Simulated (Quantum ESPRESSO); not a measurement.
# InBSe2 (P-4m2) in Quantum ESPRESSO: single point with OLYP

Aim: the single point of InBSe2 with OLYP.

Program: Quantum ESPRESSO 7.5. These are calculated values, not measurements. Logs are shortened: lines on timing, memory, paths and dates and some standing lists are left out, and cuts for length are marked.

## Step 1: The structure

Symmetry: P-4m2, No. 115, tetragonal system. The conventional cell has a = 4.086 Å, b = 4.086 Å, c = 5.748 Å, α = 90.00°, β = 90.00°, γ = 90.00°. In (site symmetry -4m2) is surrounded by 4 Se at 2.60 Å. B (site symmetry -4m2) has 4 Se at 2.40 Å as nearest neighbours. Se (site symmetry 2mm) has 2 B at 2.40 Å and 2 In at 2.60 Å as nearest neighbours.

The cell was built by a generator and needn't be a form met in nature.

## Step 2: Single point, OLYP

Input file run.py:

```python
import numpy as np
from ase.calculators.espresso import Espresso, EspressoProfile
from ase.io import read

atoms = read('InBSe2.cif')

input_data = {
    'control': {'calculation': 'scf', 'prefix': 'pwscf', 'outdir': './tmp', 'tprnfor': True, 'tstress': True, 'disk_io': 'nowf'},
    'system': {'ecutwfc': 70.0, 'nbnd': 33, 'input_dft': 'XC-000I-000I-110L-131L-000I-000I', 'occupations': 'smearing', 'smearing': 'mv', 'degauss': 0.00367493},
    'electrons': {'conv_thr': 8e-10, 'electron_maxstep': 120, 'mixing_beta': 0.2, 'diago_david_ndim': 3},
}
pseudopotentials = {'B': '05_B_3_1.5_1.7_pbe_n_v1.0.upf', 'In': '49_In_13_2.5_3.1_pbe_n_v1.0.upf', 'Se': '34_Se_16_1.9_2.1_pbe_n_v1.0.upf'}
profile = EspressoProfile(command='pw.x', pseudo_dir='pseudo')
dft = Espresso(profile=profile, input_data=input_data, pseudopotentials=pseudopotentials, kpts=(7, 7, 5), koffset=(0, 0, 0))
atoms.calc = dft

print(f'energy {atoms.get_potential_energy():.8f} eV')
print('forces (eV/A)')
print(np.round(atoms.get_forces(), 6))
print('stress (eV/A^3, Voigt)')
print(np.round(atoms.get_stress(), 8))
print(f'Fermi level {dft.get_fermi_level():.4f} eV')
```

Input file InBSe2.cif:

```cif
data_InBSe2
_cell_length_a 4.08585460
_cell_length_b 4.08585460
_cell_length_c 5.74774474
_cell_angle_alpha 90.00000000
_cell_angle_beta 90.00000000
_cell_angle_gamma 90.00000000
_space_group_name_H-M_alt 'P1'
_space_group_name_Hall 'P 1'
_space_group_IT_number 1
loop_
_space_group_symop_operation_xyz
'x,y,z'
loop_
_atom_site_label
_atom_site_type_symbol
_atom_site_symmetry_multiplicity
_atom_site_Wyckoff_symbol
_atom_site_fract_x
_atom_site_fract_y
_atom_site_fract_z
_atom_site_occupancy
In1 In 1 a 0.5000000000 0.5000000000 0.5000000000 1
B1 B 1 a 0.0000000000 0.0000000000 0.0000000000 1
Se1 Se 1 a 0.0000000000 0.5000000000 0.2188359900 1
Se2 Se 1 a 0.5000000000 0.0000000000 0.7811640100 1
```

Potentials or basis: SPMS 1.0 PBE.

Started as:

```sh
$ OMP_NUM_THREADS=1 python run.py
```

Output:

```text
energy -8023.47828912 eV
forces (eV/A)
[[ 0.       0.       0.     ]
 [ 0.       0.       0.     ]
 [ 0.       0.      -1.95647]
 [ 0.       0.       1.95647]]
stress (eV/A^3, Voigt)
[-0.03249452 -0.03249452 -0.03101812 -0.         -0.          0.        ]
Fermi level 9.7632 eV
```

espresso.pwi:

```text
&CONTROL
   calculation      = 'scf'
   tstress          = .true.
   tprnfor          = .true.
   outdir           = './tmp'
   prefix           = 'pwscf'
   disk_io          = 'nowf'
   pseudo_dir       = 'pseudo'
/
&SYSTEM
   nbnd             = 33
   ecutwfc          = 70.0
   occupations      = 'smearing'
   degauss          = 0.00367493
   smearing         = 'mv'
   input_dft        = 'XC-000I-000I-110L-131L-000I-000I'
   ntyp             = 3
   nat              = 4
   ibrav            = 0
/
&ELECTRONS
   electron_maxstep = 120
   conv_thr         = 8e-10
   mixing_beta      = 0.2
   diago_david_ndim = 3
/
&IONS
/
&CELL
/
&FCP
/
&RISM
/
ATOMIC_SPECIES
In 114.818 49_In_13_2.5_3.1_pbe_n_v1.0.upf
B 10.81 05_B_3_1.5_1.7_pbe_n_v1.0.upf
Se 78.971 34_Se_16_1.9_2.1_pbe_n_v1.0.upf

K_POINTS automatic
7 7 5  0 0 0

CELL_PARAMETERS angstrom
4.08585460000000 0.00000000000000 0.00000000000000
0.00000000000000 4.08585460000000 0.00000000000000
0.00000000000000 0.00000000000000 5.74774474000000

ATOMIC_POSITIONS angstrom
In 2.0429273000 2.0429273000 2.8738723700  
B 0.0000000000 0.0000000000 0.0000000000  
Se 0.0000000000 2.0429273000 1.2578134104  
Se 2.0429273000 0.0000000000 4.4899313296
```

espresso.pwo:

```text
This program is part of the open-source Quantum ESPRESSO suite
     for quantum simulation of materials; please cite
         "P. Giannozzi et al., J. Phys.:Condens. Matter 21 395502 (2009);
         "P. Giannozzi et al., J. Phys.:Condens. Matter 29 465901 (2017);
         "P. Giannozzi et al., J. Chem. Phys. 152 154105 (2020);
     in publications or presentations arising from this work. More details at

Warning: card &CELL ignored
Warning: card &FCP ignored
Warning: card &RISM ignored

     IMPORTANT: XC functional enforced from input :
     Exchange-correlation= XC-000I-000I-110L-131L-000I-000I
                           (   0   0 110 131   0   0   0)
     Any further DFT definition will be discarded
     Please, verify this is what you really want

     Message from routine setup:
     using ibrav=0 with symmetry is DISCOURAGED, use correct ibrav instead

     G-vector sticks info
     --------------------
     sticks:   dense  smooth     PW     G-vecs:    dense   smooth      PW
     Sum        1321    1321    373                51185    51185    7731

     Using Slab Decomposition

     bravais-lattice index     =            0
     lattice parameter (alat)  =       7.7211  a.u.
     unit-cell volume          =     647.5300 (a.u.)^3
     number of atoms/cell      =            4
     number of atomic types    =            3
     number of electrons       =        48.00
     number of Kohn-Sham states=           33
     kinetic-energy cutoff     =      70.0000  Ry
     charge density cutoff     =     280.0000  Ry
     scf convergence threshold =      8.0E-10
     mixing beta               =       0.2000
     number of iterations used =            8  plain     mixing
     Exchange-correlation= XC-000I-000I-110L-131L-000I-000I
                           (   0   0 110 131   0   0   0)

     celldm(1)=   7.721146  celldm(2)=   0.000000  celldm(3)=   0.000000
     celldm(4)=   0.000000  celldm(5)=   0.000000  celldm(6)=   0.000000

     crystal axes: (cart. coord. in units of alat)
               a(1) = (   1.000000   0.000000   0.000000 )
               a(2) = (   0.000000   1.000000   0.000000 )
               a(3) = (   0.000000   0.000000   1.406742 )

     reciprocal axes: (cart. coord. in units 2 pi/alat)
               b(1) = (  1.000000  0.000000  0.000000 )
               b(2) = (  0.000000  1.000000  0.000000 )
               b(3) = (  0.000000  0.000000  0.710862 )

     PseudoPot. # 1 for In read from file:
     49_In_13_2.5_3.1_pbe_n_v1.0.upf
     Pseudo is Norm-conserving + core correction, Zval = 13.0
     Generated using ONCVPSP code by D. R. Hamann
     Using radial grid of 1966 points,  6 beta functions with:
                l(1) =   0
                l(2) =   0
                l(3) =   1
                l(4) =   1
                l(5) =   2
                l(6) =   2

     PseudoPot. # 2 for B  read from file:
     05_B_3_1.5_1.7_pbe_n_v1.0.upf
     Pseudo is Norm-conserving + core correction, Zval =  3.0
     Generated using ONCVPSP code by D. R. Hamann
     Using radial grid of 1526 points,  4 beta functions with:
                l(1) =   0
                l(2) =   0
                l(3) =   1
                l(4) =   1

     PseudoPot. # 3 for Se read from file:
     34_Se_16_1.9_2.1_pbe_n_v1.0.upf
     Pseudo is Norm-conserving + core correction, Zval = 16.0
     Generated using ONCVPSP code by D. R. Hamann
     Using radial grid of 1204 points,  6 beta functions with:
                l(1) =   0
                l(2) =   0
                l(3) =   1
                l(4) =   1
                l(5) =   2
                l(6) =   2

     atomic species   valence    mass     pseudopotential
     In               13.00   114.81800     In( 1.00)
     B                 3.00    10.81000     B ( 1.00)
     Se               16.00    78.97100     Se( 1.00)

      8 Sym. Ops. (no inversion) found

   Cartesian axes

     site n.     atom                  positions (alat units)
         1        In     tau(   1) = (   0.5000000   0.5000000   0.7033712  )
         2        B      tau(   2) = (   0.0000000   0.0000000   0.0000000  )
         3        Se     tau(   3) = (   0.0000000   0.5000000   0.3078459  )
         4        Se     tau(   4) = (   0.5000000   0.0000000   1.0988965  )

     number of k points=    30  Marzari-Vanderbilt smearing, width (Ry)=  0.0037
                       cart. coord. in units 2pi/alat
        k(    1) = (   0.0000000   0.0000000   0.0000000), wk =   0.0081633
        k(    2) = (   0.0000000   0.0000000   0.1421724), wk =   0.0163265
        k(    3) = (   0.0000000   0.0000000   0.2843449), wk =   0.0163265
        k(    4) = (   0.0000000   0.1428571   0.0000000), wk =   0.0326531
        k(    5) = (   0.0000000   0.1428571   0.1421724), wk =   0.0653061
        k(    6) = (   0.0000000   0.1428571   0.2843449), wk =   0.0653061
[... 22 lines left out ...]
        k(   29) = (   0.4285714   0.4285714   0.1421724), wk =   0.0653061
        k(   30) = (   0.4285714   0.4285714   0.2843449), wk =   0.0653061

     Dense  grid:    51185 G-vectors     FFT dimensions: (  45,  45,  60)

     WARNING: libxc functional with ID  110 depends
      on external parameters: check the user_guide of
      QE if you need to modify them or to check their
      default values.

     WARNING: libxc functional with ID  131 depends
      on external parameters: check the user_guide of
      QE if you need to modify them or to check their
      default values.

     Initial potential from superposition of free atoms

     starting charge      47.9957, renormalised to      48.0000
     Starting wfcs are   31 randomized atomic wfcs +    2 random wfcs

     Self-consistent Calculation

     iteration #  1     ecut=    70.00 Ry     beta= 0.20
     Davidson diagonalization with overlap
     ethr =  1.00E-02,  avg # of iterations =  5.6

     Threshold (ethr) on eigenvalues was too large:
     Diagonalizing with lowered threshold

     Davidson diagonalization with overlap
     ethr =  3.16E-04,  avg # of iterations =  2.3

     total energy              =    -589.70281856 Ry
     estimated scf accuracy    <       0.15265019 Ry

     iteration #  2     ecut=    70.00 Ry     beta= 0.20
     Davidson diagonalization with overlap
     ethr =  3.18E-04,  avg # of iterations =  1.4

     total energy              =    -589.71295951 Ry
     estimated scf accuracy    <       0.02768270 Ry

     iteration #  3     ecut=    70.00 Ry     beta= 0.20
     Davidson diagonalization with overlap
     ethr =  5.77E-05,  avg # of iterations =  2.2

     total energy              =    -589.71319486 Ry
     estimated scf accuracy    <       0.01126860 Ry
[... 54 lines left out ...]
     total energy              =    -589.71482879 Ry
     estimated scf accuracy    <       0.00000003 Ry

     iteration # 12     ecut=    70.00 Ry     beta= 0.20
     Davidson diagonalization with overlap
     ethr =  5.77E-11,  avg # of iterations =  2.8

     total energy              =    -589.71482881 Ry
     estimated scf accuracy    <          2.0E-09 Ry

     iteration # 13     ecut=    70.00 Ry     beta= 0.20
     Davidson diagonalization with overlap
     ethr =  4.20E-12,  avg # of iterations =  2.5

     End of self-consistent calculation

          k = 0.0000 0.0000 0.0000 (  6409 PWs)   bands (ev):

   -40.3206 -40.3205 -40.3190 -40.3190 -40.3154 -40.3152 -40.3146 -40.3146
   -40.3077 -40.3076  -7.0358  -6.7951  -6.7951  -6.7346  -6.6863  -5.9020
    -4.4044   1.5463   4.6227   4.6227   6.6295   6.6354   6.7286   6.7286
     9.3761   9.5341  11.2208  11.2208  11.5218  15.7693  15.8794  15.8794
    17.4519

          k = 0.0000 0.0000 0.1422 (  6413 PWs)   bands (ev):

   -40.3206 -40.3205 -40.3190 -40.3190 -40.3154 -40.3152 -40.3146 -40.3146
   -40.3076 -40.3076  -7.0524  -6.7955  -6.7955  -6.7311  -6.6863  -5.7785
    -4.5826   1.8642   4.7406   4.7406   5.1979   6.4719   6.4719   7.9761
     9.3980   9.7306  11.3863  11.5879  11.5879  15.4359  15.4359  15.7318
    17.1447

          k = 0.0000 0.0000 0.2843 (  6405 PWs)   bands (ev):
[... 209 lines left out ...]
   -40.3204 -40.3204 -40.3193 -40.3188 -40.3154 -40.3153 -40.3149 -40.3145
   -40.3074 -40.3074  -7.0397  -7.0323  -6.7354  -6.7274  -6.6983  -4.4688
    -4.3902   1.3264   2.0436   4.2340   4.5989   4.7445   4.9488   9.7678
    10.1131  10.3239  10.8976  13.8232  14.0075  14.2964  16.2236  16.4165
    17.6374

          k = 0.4286 0.4286 0.2843 (  6407 PWs)   bands (ev):

   -40.3204 -40.3204 -40.3192 -40.3189 -40.3154 -40.3153 -40.3148 -40.3145
   -40.3074 -40.3074  -7.0452  -7.0354  -6.7355  -6.7270  -6.6970  -4.4279
    -4.3976   1.3506   2.1654   3.9621   4.2207   4.6367   4.8655  10.4797
    10.9163  11.5240  12.0354  12.9074  13.2174  13.4090  15.3548  16.0302
    17.2937

     the Fermi energy is     9.7632 ev

!    total energy              =    -589.71482882 Ry
     estimated scf accuracy    <          4.9E-10 Ry
     smearing contrib. (-TS)   =      -0.00009236 Ry
     internal energy E=F+TS    =    -589.71473645 Ry

     The total energy is F=E-TS. E is the sum of the following terms:
     one-electron contribution =    -310.53866326 Ry
     hartree contribution      =     169.41529971 Ry
     xc contribution           =    -124.73765837 Ry
     ewald contribution        =    -323.85371453 Ry

     convergence has been achieved in  13 iterations

     Forces acting on atoms (cartesian axes, Ry/au):

     atom    1 type  1   force =     0.00000000    0.00000000    0.00000000
     atom    2 type  2   force =     0.00000000    0.00000000    0.00000000
     atom    3 type  3   force =     0.00000000    0.00000000   -0.07609458
     atom    4 type  3   force =     0.00000000    0.00000000    0.07609458

     Total force =     0.107614     Total SCF correction =     0.000008

     Computing stress (Cartesian axis) and pressure

          total   stress  (Ry/bohr**3)                   (kbar)     P=       51.27
   0.00035391  -0.00000000   0.00000000           52.06       -0.00        0.00
  -0.00000000   0.00035391   0.00000000           -0.00       52.06        0.00
   0.00000000   0.00000000   0.00033783            0.00        0.00       49.70

=------------------------------------------------------------------------------=
   JOB DONE.
=------------------------------------------------------------------------------=
```

It took 100 s on 1 thread of AMD EPYC 7R43 (Zen 3), shared host; peak memory 0.18 GiB.

What came out:

```yaml
Free_energy: -8023.4790 eV
Pressure: 5.1 GPa
Largest_force: 1.956 eV/Å
Band_gap_on_the_k_mesh: none (metal or under the smearing width)
```

Forces in eV/Å, atoms in the order of the input:
```
In   0.000  0.000  0.000
B    0.000  0.000  0.000
Se   0.000  0.000 -1.956
Se   0.000  0.000  1.956
```

Caveat: the potentials were made for another functional, which shifts forces and pressure.

## Step 3: The reference run

An earlier run on the cell as given: functional PBE; potentials or basis SSSP 1.3 efficiency PBE; cutoff 748 eV; density cutoff 5987 eV; k mesh 7 × 7 × 5; occupations fermi-dirac, width 0.05 eV; no spin polarisation.

- Pressure: 3.2 GPa
- Largest force: 1.878 eV/Å
- Band gap on the k mesh: none (metal or under the smearing width)
